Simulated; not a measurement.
All numbers below come from DFT PBE, scalar-relativistic, plane waves, PAW. Cutoff 420 eV, Γ-centred meshes of about 0.25 Å⁻¹ or finer for metals and 0.3 Å⁻¹ for insulators (2π included), Gaussian smearing. No spin polarisation.

Relaxed structures of Al3BSb2, with energies over the first row. Coordination counts B or Sb atoms around Al (for each partner element, those within 1.25 times its shortest distance or 1.15 times the sum of covalent radii, where it is the nearest in units of that sum or under 1.3; a plus sign parts groups by distance over the sum of covalent radii; a slash parts the counts of unlike sites).

```
#   form                           sites  V (Å³/atom)  coordination  ΔE (meV/atom)
1   Cmmm          Al 4j, 2b; B 2a; Sb 4j         21.6        Al 2/4              0
2   Imm2          Al 4d, 2b; B 2a; Sb 4d         22.9          Al 4             85
3  P-3m1          Al 2d, 1b; B 1a; Sb 2d         19.1          Al 6             95
4  I-4m2          Al 4f, 2d; B 2a; Sb 4e         23.6          Al 4            151
5     Cm  Al 2a, 2a, 2a; B 2a; Sb 2a, 2a         21.0      Al 3+1/4            186
```

A further structure, relaxed alike:

```cif
data_structure
_symmetry_space_group_name_H-M 'Cmc2_1'
_symmetry_Int_Tables_number 36
_cell_length_a 12.1809
_cell_length_b 6.5448
_cell_length_c 7.0555
_cell_angle_alpha 90.000
_cell_angle_beta 90.000
_cell_angle_gamma 90.000
_cell_volume 562.48
loop_
_atom_site_label
_atom_site_type_symbol
_atom_site_symmetry_multiplicity
_atom_site_Wyckoff_symbol
_atom_site_fract_x
_atom_site_fract_y
_atom_site_fract_z
_atom_site_occupancy
Al1 Al 8 b 0.63732 0.78731 0.60056 1
Al2 Al 4 a 0.00000 0.89545 0.69096 1
B1 B 4 a 0.00000 0.13630 0.48317 1
Sb1 Sb 8 b 0.65640 0.81479 0.98238 1
```

Problem. Place it among the others.

Solution. It falls between rows 3 and 4, 123 meV/atom above row 1, with space group Cmc2_1 (No. 36) and 23.4 Å³/atom. Counting B or Sb atoms around Al, this cell has Al 4 and row 1 has Al 2/4. Al on a site of symmetry 1 is surrounded by 1 B at 2.11 Å and 3 Sb at 2.71–2.74 Å; around Al on a site of symmetry m lie 2 B at 2.07–2.15 Å and 2 Sb at 2.77 Å; around B lie 4 Al at 2.07–2.15 Å; around Sb lie 4 Al at 2.71–2.77 Å.

Even the lowest cell shown lies +0.07 eV/atom against the elements' standard structures at this level. The k mesh leaves some 4 meV/atom of noise in the energy of each metallic cell. No dispersion correction is applied, so the spacing and binding between layers, chains or molecules are poorly described (Cmmm), and this can change margins and order among such cells. These runs have no spin–orbit coupling, which can matter for Sb. With atoms moved at random, row 1 (by 60 meV/atom) and row 3 (by 37 meV/atom) fell into a lower structure and row 2 came back. Row 4, row 5 and the further cell had no clear such test and can be saddle points. Some structure types and database cells were kept out of the candidates from the start, so a known form may be missing.

Wall-clock times, where recorded: PBE cell relaxation (6 runs, 6 to 12 atoms), 20 s to 5.9 min each on one thread; PBE phonon run, 9.1 min on 3 threads. They ran on AMD EPYC 9R45 (Zen 5). Launch command of the longest: `dft run input.yaml --threads 3 --pin off --max-ram 7680MiB --backend cpu --events-out ev --progress --plain --runs-dir out`. Each time covers all that its run computed. The hosts were shared, so the times are rough. The program was a development build.
